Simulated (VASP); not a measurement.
# Co2Si12H (an interface model) in VASP: work function with PBE

Aim: the work function of Co2Si12H (an interface model) with PBE.

All numbers are computed with VASP 6.6.1; they aren't measurements. Logs are shortened: lines on timing, memory, paths and dates and some standing lists are left out, and cuts for length are marked.

**1. The structure**

The cell holds a interface, 15 atoms: a = 3.867 Å, b = 3.867 Å, c = 30.780 Å, α = 90.00°, β = 90.00°, γ = 120.00°.

The cell was built by a generator and needn't be a form met in nature.

**2. Work function, PBE**

INCAR

```
SYSTEM = Co2Si12H
  PREC = Accurate
  ENCUT = 520
  EDIFF = 1E-6
  ISMEAR = 1
  SIGMA = 0.1
  LREAL = .False.
  LASPH = .True.
  NELM = 100
  ALGO = Fast
  ISIF = 2
  LWAVE = .False.
  LCHARG = .True.
  LDIPOL = .True.
  IDIPOL = 3
  DIPOL = 0.5 0.5 0.525
  GGA = PE
  LVHAR = .True.
  LVACPOTAV = .True.
  KPAR = 4
```

KPOINTS

```
Automatic mesh
0
Gamma
  10 10 1
  0 0 0
```

POSCAR

```
Co2Si12H
1.0
    3.8668983000      0.0000000000      0.0000000000
   -1.9334491000      3.3488322000      0.0000000000
    0.0000000000      0.0000000000     30.7797357100
Si Co H
12 2 1
Direct
    0.0000000000      0.0000000000      0.2436668100
    0.6666670000      0.3333330000      0.2693113100
    0.6666670000      0.3333330000      0.3462448100
    0.3333330000      0.6666670000      0.3718893100
    0.3333330000      0.6666670000      0.4488228200
    0.0000000000      0.0000000000      0.4744673200
    0.0000000000      0.0000000000      0.5513975500
    0.6666670000      0.3333330000      0.5770420600
    0.6666670000      0.3333330000      0.6582643300
    0.0000000000      1.0000000000      0.7071984000
    0.3333340000      0.6666660000      0.7561324800
    0.6666670000      0.3333330000      0.8050665500
    0.3333340000      0.6666660000      0.6827313600
    0.0000000000      1.0000000000      0.7805995100
    0.0000000000      0.0000000000      0.1949334500
```

Potentials or basis: VASP PAW PBE potentials, release 64 (Si, Co, H).

Command:

```sh
cat potpaw_PBE.64/Si/POTCAR potpaw_PBE.64/Co/POTCAR potpaw_PBE.64/H/POTCAR > POTCAR
mpirun -np 4 vasp_std > vasp.out
```

OUTCAR:

```text
SYSTEM = Co2Si12H
   PREC = Accurate
   ENCUT = 520
   EDIFF = 1E-6
   ISMEAR = 1
   LREAL = .False.
   LASPH = .True.
   NELM = 100
   ISIF = 2
   GGA = PE

 ion  position               nearest neighbor table
   1  0.000  0.000  0.244-  15 1.50   2 2.37   2 2.37   2 2.37
   2  0.667  0.333  0.269-   1 2.37   1 2.37   1 2.37   3 2.37
   3  0.667  0.333  0.346-   4 2.37   4 2.37   4 2.37   2 2.37
   4  0.333  0.667  0.372-   3 2.37   3 2.37   3 2.37   5 2.37
   5  0.333  0.667  0.449-   6 2.37   6 2.37   6 2.37   4 2.37
   6  0.000  0.000  0.474-   7 2.37   5 2.37   5 2.37   5 2.37
   7  0.000  0.000  0.551-   6 2.37   8 2.37   8 2.37   8 2.37
   8  0.667  0.333  0.577-   7 2.37   7 2.37   7 2.37   9 2.50
   9  0.667  0.333  0.658-  13 2.36  13 2.36  13 2.36   8 2.50  10 2.69  10 2.69  10 2.69
  10  0.000  0.000  0.707-  14 2.26  13 2.36  13 2.36  13 2.36   9 2.69  11 2.69  11 2.69   9 2.69
                             9 2.69  11 2.69
  11  0.333  0.667  0.756-  13 2.26  14 2.36  14 2.36  14 2.36  12 2.69  10 2.69  10 2.69  12 2.69
                            12 2.69  10 2.69
  12  0.667  0.333  0.805-  14 2.36  14 2.36  14 2.36  11 2.69  11 2.69  11 2.69
  13  0.333  0.667  0.683-  11 2.26   9 2.36  10 2.36  10 2.36   9 2.36   9 2.36  10 2.36
  14  0.000  0.000  0.781-  10 2.26  11 2.36  11 2.36  12 2.36  12 2.36  12 2.36  11 2.36
  15  0.000  0.000  0.195-   1 1.50

  LATTYP: Found a hexagonal cell.
 ALAT       =     3.8668983000
 C/A-ratio  =     7.9597996436

  Lattice vectors:

 A1 = (   3.8668983000,   0.0000000000,   0.0000000000)
 A2 = (  -1.9334491000,   3.3488322000,   0.0000000000)
 A3 = (   0.0000000000,   0.0000000000,  30.7797357100)

Analysis of symmetry for initial positions (statically):
=====================================================================
 Subroutine PRICEL returns:
 Original cell was already a primitive cell.

 Routine SETGRP: Setting up the symmetry group for a
 hexagonal supercell.

 Subroutine GETGRP returns: Found  6 space group operations
 (whereof  6 operations were pure point group operations)
 out of a pool of 24 trial point group operations.

The static configuration has the point symmetry C_3v.

Analysis of symmetry for dynamics (positions and initial velocities):
=====================================================================
 Subroutine PRICEL returns:
 Original cell was already a primitive cell.

 Routine SETGRP: Setting up the symmetry group for a
 hexagonal supercell.

 Subroutine GETGRP returns: Found  6 space group operations
 (whereof  6 operations were pure point group operations)
[... 141 lines left out ...]
   LORBIT       =      0    0 simple, 1 ext, 2 COOP (PROOUT), +10 PAW based schemes
   GGA     = PE    functional components
   LHFCALC =     F    Hartree Fock is set to
   AEXX    =    0.0000 exact exchange contribution
   IVDW    =     0    specifies the selected vdW correction
   LEPSILON=     F    determine dielectric tensor
   LRPA    =     F    only Hartree local field effects (RPA)
 non-spin polarized calculation
 RMM-DIIS sequential band-by-band and
 Methfessel and Paxton  Order N= 1 SIGMA  =   0.10
  energy-cutoff  :      520.00
  volume of cell :      398.59
 maximum number of plane-waves:     10777
 NGX is ok and might be reduce to    30
   NGX = 15   NGY = 15   NGZ =115

 dipolmoment           0.000000      0.000000     -0.024076 electrons x Angstroem

 number of electron      66.9999994 magnetization

 dipolmoment           0.000000      0.000000      0.039007 electrons x Angstroem

 Free energy of the ion-electron system (eV)
  ---------------------------------------------------
  ext. energy  EPLUGINS =         0.00000000
  ---------------------------------------------------
  free energy    TOTEN  =       -83.16063985 eV

  energy without entropy =      -83.15797809  energy(sigma->0) =      -83.15975260

 E-fermi :   2.7342     XC(G=0):  -6.8463

 val. band max:        2.7224741432   @ k =   0.4000   0.1000   0.0000
 cond. band min:       2.7658427737   @ k =   0.4000   0.2000   0.0000
 fundamental gap:      0.0433686306
 Fermi energy:         2.7342375858

 k-point     1 :       0.0000    0.0000    0.0000
  band No.  band energies     occupation
      1      -9.5950      2.00000
      2      -9.3922      2.00000
      3      -8.9599      2.00000
      4      -8.3563      2.00000
      5      -7.7544      2.00000
      6      -7.3989      2.00000
[... 605 lines left out ...]
     40       5.3771      0.00000
     41       5.5008      0.00000

------------------------ aborting loop because EDIFF is reached ----------------------------------------

  FORCE on cell =-STRESS in cart. coord.  units (eV):
  Direction    XX          YY          ZZ          XY          YZ          ZX
  --------------------------------------------------------------------------------------
  -------------------------------------------------------------------------------------
  Total       -4.3673456     -4.3673457     -4.5045153     -0.0000001     -0.0000000     -0.0000000
  in kB      -17.5552539    -17.5552543    -18.1066300     -0.0000003     -0.0000000     -0.0000000
  external PRESSURE =     -17.7390460 kB  Pullay stress =       0.0000000 kB

 VOLUME and BASIS-vectors are now :
 -----------------------------------------------------------------------------
  energy-cutoff  :      520.00
  volume of cell :      398.59
      direct lattice vectors                 reciprocal lattice vectors
     3.866898300  0.000000000  0.000000000     0.258605198  0.149305775  0.000000000
    -1.933449100  3.348832200  0.000000000     0.000000000  0.298611558  0.000000000
     0.000000000  0.000000000 30.779735710     0.000000000  0.000000000  0.032488908

 POSITION                                       TOTAL-FORCE (eV/Angst)
 -----------------------------------------------------------------------------------
      0.00000      0.00000      7.50000        -0.000000      0.000000      0.274751
      1.93345      1.11628      8.28933        -0.000000      0.000000     -0.167753
      1.93345      1.11628     10.65732        -0.000000      0.000000     -0.039409
     -0.00000      2.23256     11.44665        -0.000000      0.000000     -0.008528
     -0.00000      2.23256     13.81465         0.000000     -0.000000      0.009513
      0.00000      0.00000     14.60398         0.000000      0.000000     -0.054908
      0.00000      0.00000     16.97187        -0.000000      0.000000      0.231163
      1.93345      1.11628     17.76120        -0.000000     -0.000000      0.586280
      1.93345      1.11628     20.26120         0.000000      0.000000      0.360030
      0.00000      0.00000     21.76738         0.000000     -0.000000     -0.937108
      0.00000      2.23255     23.27356        -0.000000      0.000000      0.516514
      1.93345      1.11628     24.77974        -0.000000      0.000000     -0.849322
      0.00000      2.23255     21.01429         0.000000      0.000000     -0.327785
      0.00000      0.00000     24.02665         0.000000      0.000000      0.460583
      0.00000      0.00000      6.00000         0.000000      0.000000     -0.054022
 -----------------------------------------------------------------------------------
    total drift:                               -0.000251      0.000145      0.000513

  FREE ENERGIE OF THE ION-ELECTRON SYSTEM (eV)
  ---------------------------------------------------
  free  energy   TOTEN  =       -83.1606398474 eV

  energy  without entropy=      -83.1579780904  energy(sigma->0) =      -83.15975260

 vacuum level on the upper side and lower side of the slab         7.450         6.904
```

OSZICAR:

```text
N       E                     dE             d eps       ncg     rms          rms(c)
DAV:   1     0.367351388690E+03    0.36735E+03   -0.24801E+04  1148   0.134E+03
DAV:   2    -0.467301756902E+02   -0.41408E+03   -0.39644E+03  1271   0.276E+02
DAV:   3    -0.854737751614E+02   -0.38744E+02   -0.37140E+02  1438   0.933E+01
[... 20 lines left out ...]
RMM:  24    -0.831605636961E+02   -0.78677E-04   -0.54570E-05  1463   0.220E-02    0.126E-02
RMM:  25    -0.831605892775E+02   -0.25581E-04   -0.13442E-05  1242   0.116E-02    0.837E-03
RMM:  26    -0.831606325183E+02   -0.43241E-04   -0.37038E-05  1454   0.128E-02    0.375E-03
RMM:  27    -0.831606396519E+02   -0.71336E-05   -0.40350E-06   985   0.696E-03    0.361E-03
RMM:  28    -0.831606398474E+02   -0.19551E-06   -0.84161E-07   815   0.539E-03
   1 F= -.83160640E+02 E0= -.83159753E+02  d E =-.266176E-02
```

stdout:

```text
POSCAR found type information on POSCAR SiCoH
 POSCAR found :  3 types and      15 ions
 scaLAPACK will be used
 LDA part: xc-table for (Slater+PW92), standard interpolation
 POSCAR, INCAR and KPOINTS ok, starting setup
 FFT: planning ... GRIDC
 FFT: planning ... GRID_SOFT
 FFT: planning ... GRID
 WAVECAR not read
 entering main loop
 -----------------------------------------------------------------------------
|                                                                             |
|           W    W    AA    RRRRR   N    N  II  N    N   GGGG   !!!           |
|           W    W   A  A   R    R  NN   N  II  NN   N  G    G  !!!           |
|           W    W  A    A  R    R  N N  N  II  N N  N  G       !!!           |
|           W WW W  AAAAAA  RRRRR   N  N N  II  N  N N  G  GGG   !            |
|           WW  WW  A    A  R   R   N   NN  II  N   NN  G    G                |
|           W    W  A    A  R    R  N    N  II  N    N   GGGG   !!!           |
|                                                                             |
|     Did not find any points to average over, which means that no vacuum     |
|     field-free region was found. Please increase the size of  your cell     |
|     in the dimension of the dipole correction to obtain accurate            |
|     workfunction values.                                                    |
|                                                                             |
 -----------------------------------------------------------------------------
```

Wall time 4.6 min (4 MPI ranks of AMD EPYC 7R13 (Zen 3), shared host); peak memory 0.6 GiB.

What came out:

| Quantity | Value |
| --- | --- |
| Free energy | -83.1606 eV |
| Largest force | 0.937 eV/Å |
| Band gap on the k mesh | none (metal or under the smearing width) |
| Work function of the upper face | 4.72 eV |
| Work function of the lower face | 4.17 eV |

Forces in eV/Å, atoms in the order of the input:
```
Si   0.000  0.000  0.275
Si   0.000  0.000 -0.168
Si   0.000  0.000 -0.039
Si   0.000  0.000 -0.009
Si   0.000  0.000  0.010
Si   0.000  0.000 -0.055
Si   0.000  0.000  0.231
Si   0.000  0.000  0.586
Si   0.000  0.000  0.360
Si   0.000  0.000 -0.937
Si   0.000  0.000  0.517
Si   0.000  0.000 -0.849
Co   0.000  0.000 -0.328
Co   0.000  0.000  0.461
H    0.000  0.000 -0.054
```

Spin polarisation is off, so any magnetic state and its effect on volume and gap are missing.
